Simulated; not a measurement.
Equilibrium volume of Yb by functional

```cif
data_structure
_symmetry_space_group_name_H-M 'P 1'
_symmetry_Int_Tables_number 1
_cell_length_a 3.6929
_cell_length_b 3.6929
_cell_length_c 3.6929
_cell_angle_alpha 60.000
_cell_angle_beta 60.000
_cell_angle_gamma 60.000
_cell_volume 35.61
loop_
_atom_site_label
_atom_site_type_symbol
_atom_site_fract_x
_atom_site_fract_y
_atom_site_fract_z
_atom_site_occupancy
Yb1 Yb 0.00000 0.00000 0.00000 1
```

The runs use the primitive cell with vectors (0.000, 2.611, 2.611), (2.611, 0.000, 2.611), (2.611, 2.611, 0.000) Å, to which the k mesh refers.

The structure comes from a relaxation in the same program, started in the fcc type, and has space group Fm-3m. Whether it is a known phase or the ground state wasn't checked.

Semilocal functionals without a Hubbard term describe localised f shells poorly; where the shell is localised, the real material differs.

No spin–orbit coupling, which matters for the heavy atoms here.

All-electron LAPW, scalar-relativistic.

The runs use a Γ-centred 13×13×13 k mesh, Fermi–Dirac smearing of 0.05 eV, basis error target 0.25 meV/atom, no spin polarisation.

With PBE, a Birch–Murnaghan fit over five volumes gives V0 = 35.67 Å³/atom, B0 = 19.1 GPa and B0′ = 3.28. At the listed cell (35.61 Å³/atom) the functionals give these pressures:

```csv
functional,P (GPa)
PBE,0.03
LDA,-3.18
PBEsol,-1.58
r²SCAN,-0.22
```

Problem. Taking the stiffness at this cell, B = B0 + B0′P = 19.2 GPa, to hold for all functionals, estimate each one's zero-pressure volume for this shape.

Solution. Murnaghan's form from the cell, V0 = V (1 − B0′P/B)^(−1/B0′), gives PBEsol 33.11, r²SCAN 35.21 Å³/atom, against 35.67 for PBE; in length, PBEsol -2.5 %, r²SCAN -0.4 % from PBE. Each functional's own stiffness differs, by 20 to 30 % at times, and the shifts of volume are uncertain by as much. LDA lies too far from zero pressure for this estimate.

Problem. A second PBEsol run at V/V(cell) = 0.96 gives -0.91 GPa. Use both PBEsol points to improve its estimate.

Solution. The mean modulus over that step is −ΔP/Δln V = 17 GPa. A Murnaghan curve with the same B0′ through both points has B0 = 21 GPa and V0 = 32.61 Å³/atom, which replaces the first estimate of 33.11.

Run times: 9 timed runs behind this took 19 to 32 s of wall time each (median 22 s), on one thread of Intel Xeon Platinum 8175M (Skylake/Cascade Lake), where recorded. Launch command of the longest: `dft run input.yaml --threads 1 --pin off --max-ram 2048MiB --backend cpu --events-out ev --progress --plain --runs-dir out`. Some hosts were shared, and the program was a development build.
